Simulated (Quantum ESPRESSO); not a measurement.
# ZnS (F-43m): zone-centre phonons, part 3 of 4

Aim: the zone-centre modes of ZnS (F-43m).

Quantum ESPRESSO 7.5; DFT LDA, scalar-relativistic, plane waves, JTH PAW pseudopotentials.

So far. Step 6 (Zone-centre analysis): The rule moves no optical mode by more than 0.1 cm⁻¹. Step 7 (Modes along a direction of q (1 0 0)): The field moves one mode, from 291 to 348 cm⁻¹; the others stay.

The database entry behind the starting cell differs from later determinations by our own check (about 0.1 % short), so it need not match the best structure at ambient conditions.

## 9. Zone-centre response, volume × 0.94

It starts from a fresh copy of the ground state of step 8.

The input, ph.in:

```
phonons
&inputph
   prefix = 'x'
   outdir = './tmp'
   fildyn = 's.dyn'
   tr2_ph = 1.0d-18
   epsil = .true.
/
0.000000000000 0.000000000000 0.000000000000
```

Launch:

```sh
$ OMP_NUM_THREADS=1 mpirun -n 4 ph.x -nk 4 -in ph.in > ph.out
```

The log of the run:

```text
[banners, grids, parts of the stress and lines that vanish by symmetry left out]
[banner, memory and clock lines left out]
Program PHONON v.7.5

     ./tmp/x.save/

     file Zn.upf: wavefunction(s)  0S 0P 0P 3D 0D renormalized
     file S.upf: wavefunction(s)  3S 0S 3P 0P renormalized

     IMPORTANT: XC functional enforced from input :
     Exchange-correlation= PW
                           (   1   4   0   0   0   0   0)
     Any further DFT definition will be discarded
     Please, verify this is what you really want

     G-vector sticks info

     Check: negative core charge=   -0.000001

     negative rho (up, down):  5.371E-02 0.000E+00
     Reading collected, re-writing distributed wavefunctions in ./tmp/

     Number and degeneracy of irreps per q-point
       N         xq(1)         xq(2)         xq(3)   N irreps
       1   0.000000000   0.000000000   0.000000000       2
        3   3

     Calculation of q =    0.0000000   0.0000000   0.0000000

     phonons

     bravais-lattice index     =            2
     lattice parameter (alat)  =       9.8004  a.u.
     unit-cell volume          =     235.3243 (a.u.)^3
     number of atoms/cell      =            2
     number of atomic types    =            2
     kinetic-energy cut-off    =      60.0000  Ry
     charge density cut-off    =     480.0000  Ry
     convergence threshold     =      1.0E-18
     beta                      =       0.7000
     number of iterations used =            4
     Exchange-correlation= PW
                           (   1   4   0   0   0   0   0)

     celldm(1)=    9.80037  celldm(2)=    0.00000  celldm(3)=    0.00000
     celldm(4)=    0.00000  celldm(5)=    0.00000  celldm(6)=    0.00000

     crystal axes: (cart. coord. in units of alat)
               a(1) = ( -0.5000  0.0000  0.5000 )
               a(2) = (  0.0000  0.5000  0.5000 )
               a(3) = ( -0.5000  0.5000  0.0000 )

     reciprocal axes: (cart. coord. in units 2 pi/alat)
               b(1) = ( -1.0000 -1.0000  1.0000 )
               b(2) = (  1.0000  1.0000  1.0000 )
               b(3) = ( -1.0000  1.0000 -1.0000 )

     Atoms inside the unit cell:

     Cartesian axes

     site n.  atom      mass           positions (alat units)
        1  Zn     65.3800   tau(    1) = (   -0.25000    0.25000    0.25000  )
        2  S      32.0600   tau(    2) = (    0.00000    0.00000    0.00000  )

     Computing dynamical matrix for
                    q = (   0.0000000   0.0000000   0.0000000 )

     25 Sym.Ops. (with q -> -q+G )

     G cutoff = 1167.7935  (  41655 G-vectors)     FFT grid: ( 50, 50, 50)
     G cutoff =  583.8968  (  14649 G-vectors)  smooth grid: ( 36, 36, 36)
     number of k points=    29
                       cart. coord. in units 2pi/alat
        k(    1) = (   0.0000000   0.0000000   0.0000000), wk =   0.0039062
        k(    2) = (  -0.1250000   0.1250000  -0.1250000), wk =   0.0312500
        k(    3) = (  -0.2500000   0.2500000  -0.2500000), wk =   0.0312500
        [... further k-points left out ...]

     PseudoPot. # 1 for Zn read from file:
     ./pseudo/Zn.upf
     Pseudo is Projector augmented-wave + core cor, Zval = 12.0
     Shape of augmentation charge: SINC**2
     Using radial grid of 1049 points,  6 beta functions with:
                l(1) =   0
                l(2) =   0
                l(3) =   1
                l(4) =   1
                l(5) =   2
                l(6) =   2
     Q(r) pseudized with 0 coefficients

     PseudoPot. # 2 for S  read from file:
     ./pseudo/S.upf
     Pseudo is Projector augmented-wave + core cor, Zval =  6.0
     Shape of augmentation charge: SINC**2
     Using radial grid of  999 points,  4 beta functions with:
                l(1) =   0
                l(2) =   0
                l(3) =   1
                l(4) =   1
     Q(r) pseudized with 0 coefficients

     Mode symmetry, T_d (-43m)  point group:

     Electric field:
     Dielectric constant
     Born effective charges as d Force / d E

     Atomic displacements:
     There are    2 irreducible representations

     Representation     1      3 modes -  To be done

     Representation     2      3 modes -  To be done

     Alpha used in Ewald sum =   2.8000

     negative rho (up, down):  5.371E-02 0.000E+00

     Electric Fields Calculation

      iter #   1   av.it.:   8.1
      thresh= 1.000E-02 alpha_mix =  0.700 |ddv_scf|^2 =  5.197E-08

      iter #   2   av.it.:  14.5
      thresh= 2.280E-05 alpha_mix =  0.700 |ddv_scf|^2 =  5.918E-09

      iter #   3   av.it.:  14.4
      thresh= 7.693E-06 alpha_mix =  0.700 |ddv_scf|^2 =  3.465E-11

      iter #   4   av.it.:  14.7
      thresh= 5.886E-07 alpha_mix =  0.700 |ddv_scf|^2 =  5.166E-13

      iter #   5   av.it.:  14.8
      thresh= 7.187E-08 alpha_mix =  0.700 |ddv_scf|^2 =  2.132E-14

      iter #   6   av.it.:  14.3
      thresh= 1.460E-08 alpha_mix =  0.700 |ddv_scf|^2 =  2.154E-17

      iter #   7   av.it.:  15.6
      thresh= 4.641E-10 alpha_mix =  0.700 |ddv_scf|^2 =  1.165E-18

      iter #   8   av.it.:  15.9
      thresh= 1.079E-10 alpha_mix =  0.700 |ddv_scf|^2 =  3.086E-21

     End of electric fields calculation

          Dielectric constant in cartesian axis

          (       6.288349932       0.000000000      -0.000000000 )
          (       0.000000000       6.288349932       0.000000000 )
          (      -0.000000000       0.000000000       6.288349932 )

          Effective charges (d Force / dE) in cartesian axis without acoustic sum rule applied (asr)

           atom    1  Zn    Mean Z*:        1.81808
      Ex  (        1.81808        0.00000        0.00000 )
      Ey  (        0.00000        1.81808       -0.00000 )
      Ez  (        0.00000       -0.00000        1.81808 )
           atom    2  S     Mean Z*:       -1.84108
      Ex  (       -1.84108       -0.00000       -0.00000 )
      Ey  (       -0.00000       -1.84108        0.00000 )
      Ez  (       -0.00000       -0.00000       -1.84108 )

          Effective charges Sum: Mean:       -0.02299
             -0.02299       -0.00000       -0.00000
             -0.00000       -0.02299       -0.00000
              0.00000       -0.00000       -0.02299

          Effective charges (d Force / dE) in cartesian axis with asr applied:
           atom    1  Zn    Mean Z*:        1.82958
      E*x (        1.82958        0.00000        0.00000 )
      E*y (        0.00000        1.82958       -0.00000 )
      E*z (        0.00000       -0.00000        1.82958 )
           atom    2  S     Mean Z*:       -1.82958
      E*x (       -1.82958       -0.00000       -0.00000 )
      E*y (       -0.00000       -1.82958        0.00000 )
      E*z (       -0.00000        0.00000       -1.82958 )

     Representation #   1 modes #   1   2   3

     Self-consistent Calculation

      iter #   1   av.it.:   8.1
      thresh= 1.000E-02 alpha_mix =  0.700 |ddv_scf|^2 =  7.626E-08

      iter #   2   av.it.:  14.5
      thresh= 2.761E-05 alpha_mix =  0.700 |ddv_scf|^2 =  7.413E-09

      iter #   3   av.it.:  14.3
      thresh= 8.610E-06 alpha_mix =  0.700 |ddv_scf|^2 =  1.148E-10

      iter #   4   av.it.:  14.4
      thresh= 1.071E-06 alpha_mix =  0.700 |ddv_scf|^2 =  3.511E-13

      iter #   5   av.it.:  14.6
      thresh= 5.925E-08 alpha_mix =  0.700 |ddv_scf|^2 =  1.075E-14

      iter #   6   av.it.:  14.7
      thresh= 1.037E-08 alpha_mix =  0.700 |ddv_scf|^2 =  7.646E-17

[...]
End of self-consistent calculation

     Convergence has been achieved

     Representation #   2 modes #   4   5   6

     Self-consistent Calculation

[...]
iter #   2   av.it.:  14.9
      thresh= 1.038E-04 alpha_mix =  0.700 |ddv_scf|^2 =  1.199E-08

      iter #   3   av.it.:  14.9
      thresh= 1.095E-05 alpha_mix =  0.700 |ddv_scf|^2 =  7.753E-10

      iter #   4   av.it.:  14.8
      thresh= 2.784E-06 alpha_mix =  0.700 |ddv_scf|^2 =  4.026E-11

      iter #   5   av.it.:  14.9
      thresh= 6.345E-07 alpha_mix =  0.700 |ddv_scf|^2 =  1.653E-13

      iter #   6   av.it.:  15.7
      thresh= 4.065E-08 alpha_mix =  0.700 |ddv_scf|^2 =  1.300E-15

      iter #   7   av.it.:  15.0
      thresh= 3.606E-09 alpha_mix =  0.700 |ddv_scf|^2 =  6.026E-17

      iter #   8   av.it.:  15.0
      thresh= 7.763E-10 alpha_mix =  0.700 |ddv_scf|^2 =  5.259E-19

     End of self-consistent calculation

     Convergence has been achieved

     Number of q in the star =    1
     List of q in the star:
          1   0.000000000   0.000000000   0.000000000

          Dielectric constant in cartesian axis

          (       6.288349932       0.000000000      -0.000000000 )
          (       0.000000000       6.288349932       0.000000000 )
          (      -0.000000000       0.000000000       6.288349932 )

          Effective charges (d Force / dE) in cartesian axis without acoustic sum rule applied (asr)

           atom    1  Zn    Mean Z*:        1.81808
      Ex  (        1.81808        0.00000        0.00000 )
      Ey  (        0.00000        1.81808       -0.00000 )
      Ez  (        0.00000       -0.00000        1.81808 )
           atom    2  S     Mean Z*:       -1.84108
      Ex  (       -1.84108       -0.00000       -0.00000 )
      Ey  (       -0.00000       -1.84108        0.00000 )
      Ez  (       -0.00000       -0.00000       -1.84108 )

          Effective charges Sum: Mean:       -0.02299
             -0.02299       -0.00000       -0.00000
             -0.00000       -0.02299       -0.00000
              0.00000       -0.00000       -0.02299

          Effective charges (d Force / dE) in cartesian axis with asr applied:
           atom    1  Zn    Mean Z*:        1.82958
      E*x (        1.82958        0.00000        0.00000 )
      E*y (        0.00000        1.82958       -0.00000 )
      E*z (        0.00000       -0.00000        1.82958 )
           atom    2  S     Mean Z*:       -1.82958
      E*x (       -1.82958       -0.00000       -0.00000 )
      E*y (       -0.00000       -1.82958        0.00000 )
      E*z (       -0.00000        0.00000       -1.82958 )

     Diagonalizing the dynamical matrix

     q = (    0.000000000   0.000000000   0.000000000 )

 **************************************************************************
     freq (    1) =       0.122729 [THz] =       4.093797 [cm-1]
     freq (    2) =       0.122729 [THz] =       4.093797 [cm-1]
     freq (    3) =       0.122729 [THz] =       4.093797 [cm-1]
     freq (    4) =       9.695609 [THz] =     323.410697 [cm-1]
     freq (    5) =       9.695609 [THz] =     323.410697 [cm-1]
     freq (    6) =       9.695609 [THz] =     323.410697 [cm-1]
 **************************************************************************

     Mode symmetry, T_d (-43m)  point group:

     freq (   1-   3) =          4.1  [cm-1]   --> T_2  G_15 P_4   I+R
     freq (   4-   6) =        323.4  [cm-1]   --> T_2  G_15 P_4   I+R
```

The job ended after 40 s (4 MPI ranks of AMD EPYC 9B45 (Zen 5), shared host).

Numbers from this step:

| Quantity | Value |
| --- | --- |
| miss of the charge sum rule | 0.02300 e |
| largest acoustic frequency at the zone centre before the sum rule | 4.09 cm⁻¹ |
| highest optical zone-centre mode (no LO-TO term) | 323.4 cm⁻¹ |
| lowest optical zone-centre mode | 323.4 cm⁻¹ |
| mean high-frequency dielectric constant | 6.288 |
| largest Born charge in size (third of the trace) | 1.841 e |

Born charge (rows field, columns displacement), before the sum rule (e), principal values of the symmetric part by kind of site:

```
atom  atoms with these values    low  middle   high   mean
 Zn1                        1   1.82    1.82   1.82   1.82
  S2                        1  -1.84   -1.84  -1.84  -1.84
```

In full for S2:

```
-1.84  0.00  0.00
 0.00 -1.84  0.00
 0.00  0.00 -1.84
```

High-frequency dielectric tensor:

```
6.29 0.00 0.00
0.00 6.29 0.00
0.00 0.00 6.29
```

The highest optical mode without the LO-TO term lies at 323.4 cm⁻¹.

## 10. Self-consistent run for the response, volume × 0.97

The input, scf.in:

```
&control
   calculation = 'scf'
   prefix = 'x'
   outdir = './tmp'
   pseudo_dir = './pseudo'
   tprnfor = .true.
   tstress = .true.
/
&system
   ibrav = 2
   celldm(1) = 9.90353504
   nat = 2
   ntyp = 2
   ecutwfc = 60.0
   ecutrho = 480.0
   occupations = 'fixed'
   nbnd = 11
/
&electrons
   conv_thr = 1.0d-12
   mixing_beta = 0.7
   electron_maxstep = 100
/
ATOMIC_SPECIES
 Zn     65.3800  Zn.upf
 S      32.0600  S.upf
ATOMIC_POSITIONS crystal
 Zn     0.250000000   0.250000000   0.250000000
 S      0.000000000   0.000000000   0.000000000
K_POINTS automatic
 8 8 8 0 0 0
```

Launch:

```sh
$ OMP_NUM_THREADS=1 mpirun -n 4 pw.x -nk 4 -in scf.in > scf.out
```

The log of the run:

```text
[banners, grids, parts of the stress and lines that vanish by symmetry left out]
[banner, memory and clock lines left out]
Program PWSCF v.7.5

[...]
kinetic-energy cutoff     =      60.0000  Ry
     charge density cutoff     =     480.0000  Ry
     scf convergence threshold =      1.0E-12
[...]
Exchange-correlation= SLA PW NOGX NOGC
                           (   1   4   0   0   0   0   0)
[...]
24 Sym. Ops. (no inversion) found
[...]
number of k points=    29
[...]
End of self-consistent calculation
[...]
highest occupied, lowest unoccupied level (ev):     7.5245    9.7832
!    total energy              =    -302.44264894 Ry
[...]
convergence has been achieved in  12 iterations
[...]
atom    1 type  1   force =    -0.00000000    0.00000000   -0.00000000
     atom    2 type  2   force =     0.00000000    0.00000000    0.00000000
     Total force =     0.000000     Total SCF correction =     0.000000
[...]
total   stress  (Ry/bohr**3)                   (kbar)     P=       27.69
[...]
XML data file, charge density, pseudopotentials, collected wavefunctions
```

The job ended after 4.1 s (4 MPI ranks; 16 s of CPU time).

This step gave:

```
volume per atom   : 17.99 Å³
pressure          : 2.769 GPa
gap on the k-mesh : 2.259 eV
```

## 11. Zone-centre response, volume × 0.97

It starts from a fresh copy of the ground state of step 10.

ph.in is that of step 9.

Launch:

```sh
$ OMP_NUM_THREADS=1 mpirun -n 4 ph.x -nk 4 -in ph.in > ph.out
```

The log of the run:

```text
[banners, grids, parts of the stress and lines that vanish by symmetry left out]
[banner, memory and clock lines left out]
Program PHONON v.7.5

[...]
Exchange-correlation= PW
                           (   1   4   0   0   0   0   0)
[...]
kinetic-energy cut-off    =      60.0000  Ry
     charge density cut-off    =     480.0000  Ry
     convergence threshold     =      1.0E-18
[...]
Exchange-correlation= PW
                           (   1   4   0   0   0   0   0)
[...]
q = (   0.0000000   0.0000000   0.0000000 )
     25 Sym.Ops. (with q -> -q+G )
     G cutoff = 1192.5099  (  43215 G-vectors)     FFT grid: ( 50, 50, 50)
     G cutoff =  596.2549  (  15353 G-vectors)  smooth grid: ( 36, 36, 36)
     number of k points=    29
[...]
Mode symmetry, T_d (-43m)  point group:
[...]
Dielectric constant
[...]
End of electric fields calculation
          Dielectric constant in cartesian axis
[...]
Ey  (       -0.00000        1.86318        0.00000 )
      Ez  (        0.00000        0.00000        1.86318 )
           atom    2  S     Mean Z*:       -1.88609
      Ex  (       -1.88609        0.00000        0.00000 )
      Ey  (       -0.00000       -1.88609       -0.00000 )
      Ez  (       -0.00000       -0.00000       -1.88609 )
          Effective charges Sum: Mean:       -0.02291
[...]
Effective charges (d Force / dE) in cartesian axis with asr applied:
           atom    1  Zn    Mean Z*:        1.87463
[...]
atom    2  S     Mean Z*:       -1.87463
[...]
q = (    0.000000000   0.000000000   0.000000000 )
[...]
freq (    1) =      -0.131904 [THz] =      -4.399855 [cm-1]
     freq (    2) =      -0.131904 [THz] =      -4.399855 [cm-1]
     freq (    3) =      -0.131904 [THz] =      -4.399855 [cm-1]
     freq (    4) =       9.198179 [THz] =     306.818226 [cm-1]
     freq (    5) =       9.198179 [THz] =     306.818226 [cm-1]
     freq (    6) =       9.198179 [THz] =     306.818226 [cm-1]
[...]
Mode symmetry, T_d (-43m)  point group:
     freq (   1-   3) =         -4.4  [cm-1]   --> T_2  G_15 P_4   I+R
     freq (   4-   6) =        306.8  [cm-1]   --> T_2  G_15 P_4   I+R
```

The job ended after 39 s (4 MPI ranks).

This step gave:

- miss of the charge sum rule: 0.02291 e
- largest acoustic frequency at the zone centre before the sum rule: -4.4 cm⁻¹
- highest optical zone-centre mode (no LO-TO term): 306.8 cm⁻¹
- lowest optical zone-centre mode: 306.8 cm⁻¹
- mean high-frequency dielectric constant: 6.293
- largest Born charge in size (third of the trace): 1.886 e

Born charge (rows field, columns displacement), before the sum rule (e), principal values of the symmetric part by kind of site:

```
atom  atoms with these values    low  middle   high   mean
 Zn1                        1   1.86    1.86   1.86   1.86
  S2                        1  -1.89   -1.89  -1.89  -1.89
```

In full for Zn1:

```
1.86 0.00 0.00
0.00 1.86 0.00
0.00 0.00 1.86
```

The highest optical mode without the LO-TO term lies at 306.8 cm⁻¹, -16.6 from the run before.

## 12. Ground state, volume × 1.03

Edit scf.in of step 10 so:

```diff
@@ -10,3 +10,3 @@
    ibrav = 2
-   celldm(1) = 9.90353504
+   celldm(1) = 10.10366037
    nat = 2
```

Launch:

```sh
$ OMP_NUM_THREADS=1 mpirun -n 4 pw.x -nk 4 -in scf.in > scf.out
```

The log of the run:

```text
[banners, grids, parts of the stress and lines that vanish by symmetry left out]
[banner, memory and clock lines left out]
Program PWSCF v.7.5

[...]
kinetic-energy cutoff     =      60.0000  Ry
     charge density cutoff     =     480.0000  Ry
     scf convergence threshold =      1.0E-12
[...]
Exchange-correlation= SLA PW NOGX NOGC
                           (   1   4   0   0   0   0   0)
[...]
24 Sym. Ops. (no inversion) found
[...]
number of k points=    29
[...]
End of self-consistent calculation
[...]
highest occupied, lowest unoccupied level (ev):     6.6420    8.6300
!    total energy              =    -302.44272334 Ry
[...]
convergence has been achieved in  12 iterations
[...]
atom    1 type  1   force =     0.00000000    0.00000000   -0.00000000
     atom    2 type  2   force =     0.00000000    0.00000000    0.00000000
     Total force =     0.000000     Total SCF correction =     0.000000
[...]
total   stress  (Ry/bohr**3)                   (kbar)     P=      -24.57
[...]
XML data file, charge density, pseudopotentials, collected wavefunctions
```

Run time: 4.2 s. Hardware: 4 MPI ranks; 16 s of CPU time.

This step gave:

```
volume per atom   : 19.11 Å³
pressure          : -2.457 GPa
gap on the k-mesh : 1.988 eV
```

## 13. Zone-centre response, volume × 1.03

It starts from a fresh copy of the ground state of step 12.

ph.in is that of step 11.

Launch:

```sh
$ OMP_NUM_THREADS=1 mpirun -n 4 ph.x -nk 4 -in ph.in > ph.out
```

The log of the run:

```text
[banners, grids, parts of the stress and lines that vanish by symmetry left out]
[banner, memory and clock lines left out]
Program PHONON v.7.5

[...]
Exchange-correlation= PW
                           (   1   4   0   0   0   0   0)
[...]
kinetic-energy cut-off    =      60.0000  Ry
     charge density cut-off    =     480.0000  Ry
     convergence threshold     =      1.0E-18
[...]
Exchange-correlation= PW
                           (   1   4   0   0   0   0   0)
[...]
q = (   0.0000000   0.0000000   0.0000000 )
     25 Sym.Ops. (with q -> -q+G )
     G cutoff = 1241.1920  (  45767 G-vectors)     FFT grid: ( 50, 50, 50)
     G cutoff =  620.5960  (  16361 G-vectors)  smooth grid: ( 36, 36, 36)
     number of k points=    29
[...]
Mode symmetry, T_d (-43m)  point group:
[...]
Dielectric constant
[...]
End of electric fields calculation
          Dielectric constant in cartesian axis
[...]
Ey  (       -0.00000        1.94771       -0.00000 )
      Ez  (        0.00000        0.00000        1.94771 )
           atom    2  S     Mean Z*:       -1.97067
      Ex  (       -1.97067       -0.00000       -0.00000 )
      Ey  (       -0.00000       -1.97067       -0.00000 )
      Ez  (       -0.00000       -0.00000       -1.97067 )
          Effective charges Sum: Mean:       -0.02297
[...]
Effective charges (d Force / dE) in cartesian axis with asr applied:
           atom    1  Zn    Mean Z*:        1.95919
[...]
atom    2  S     Mean Z*:       -1.95919
[...]
q = (    0.000000000   0.000000000   0.000000000 )
[...]
freq (    1) =      -0.041960 [THz] =      -1.399631 [cm-1]
     freq (    2) =      -0.041960 [THz] =      -1.399631 [cm-1]
     freq (    3) =      -0.041960 [THz] =      -1.399631 [cm-1]
     freq (    4) =       8.287185 [THz] =     276.430748 [cm-1]
     freq (    5) =       8.287185 [THz] =     276.430748 [cm-1]
     freq (    6) =       8.287185 [THz] =     276.430748 [cm-1]
[...]
Mode symmetry, T_d (-43m)  point group:
     freq (   1-   3) =         -1.4  [cm-1]   --> T_2  G_15 P_4   I+R
     freq (   4-   6) =        276.4  [cm-1]   --> T_2  G_15 P_4   I+R
```

Elapsed: 40 s, on 4 MPI ranks; 2.6 min of CPU time.

This step gave:

```yaml
miss_of_the_charge_sum_rule: 0.02296 e
largest_acoustic_frequency_at_the_zone_centre_before_the_sum_rule: -1.4 cm⁻¹
highest_optical_zone_centre_mode_no_lo_to_term: 276.4 cm⁻¹
lowest_optical_zone_centre_mode: 276.4 cm⁻¹
mean_high_frequency_dielectric_constant: 6.345
largest_born_charge_in_size_third_of_the_trace: 1.971 e
```

Born charge (rows field, columns displacement), before the sum rule (e), principal values of the symmetric part by kind of site:

```
atom  atoms with these values    low  middle   high   mean
 Zn1                        1   1.95    1.95   1.95   1.95
  S2                        1  -1.97   -1.97  -1.97  -1.97
```

In full for S2:

```
-1.97  0.00  0.00
 0.00 -1.97  0.00
 0.00  0.00 -1.97
```

The highest optical mode without the LO-TO term lies at 276.4 cm⁻¹, -30.4 from the run before.

[end of part 3 of 4]

[Host names and launcher messages were left out of these logs when they were recorded.]

[Logs are printed without paths, hosts, clocks, repeated set-up lines and the standing remarks that a program may print on its own settings, such as how far it seeks lower states.]

[Hosts, paths, dates, database ids (printed as entryN), source tags and the programs' standing remarks are cut or masked in the printed files.]
